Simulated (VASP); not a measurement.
A run of VASP 6.6.1:

File INCAR:

```
SYSTEM = CrI2
  PREC = Accurate
  ENCUT = 520
  EDIFF = 1E-6
  ISMEAR = 0
  SIGMA = 0.05
  LREAL = .False.
  LASPH = .True.
  NELM = 120
  ALGO = Normal
  ISIF = 2
  LWAVE = .False.
  LCHARG = .True.
  ISPIN = 2
  MAGMOM = 3 0 0
  LORBIT = 11
  NUPDOWN = 0
  LMAXMIX = 4
  LDAU = .True.
  LDAUTYPE = 2
  LDAUL = 2 -1
  LDAUU = 4 0
  LDAUJ = 0 0
  LDAUPRINT = 1
  GGA = PS
  LELF = .True.
  LVHAR = .True.
```

Contents of KPOINTS:

```
regular mesh
0
Gamma
  5 5 5
  0 0 0
```

File POSCAR:

```
CrI2
1.0
    0.0000000000      3.5951417000      3.5951417000
    3.5951417000      0.0000000000      3.5951417000
    3.5951417000      3.5951417000      0.0000000000
Cr I
1 2
Direct
    0.0000000000      0.0000000000      0.0000000000
    0.2500000000      0.2500000000      0.2500000000
    0.7500000000      0.7500000000      0.7500000000
```

Potentials or basis: VASP PAW PBE potentials, release 64 (Cr_pv, I).

Launch:

```sh
$ cat potpaw_PBE.64/Cr_pv/POTCAR potpaw_PBE.64/I/POTCAR > POTCAR
$ mpirun -np 1 vasp_std > vasp.out
```

Hardware: 1 thread of AMD EPYC 7R43 64-Core Processor (Zen 3), with other jobs on the host.

Q: How long does it take, and how much memory?

A: Run time: 79 s on 1 thread of AMD EPYC 7R43 64-Core Processor (Zen 3), with other jobs on the host, peak memory 0.25 GiB. Counts: scf iterations 19, k points 10.
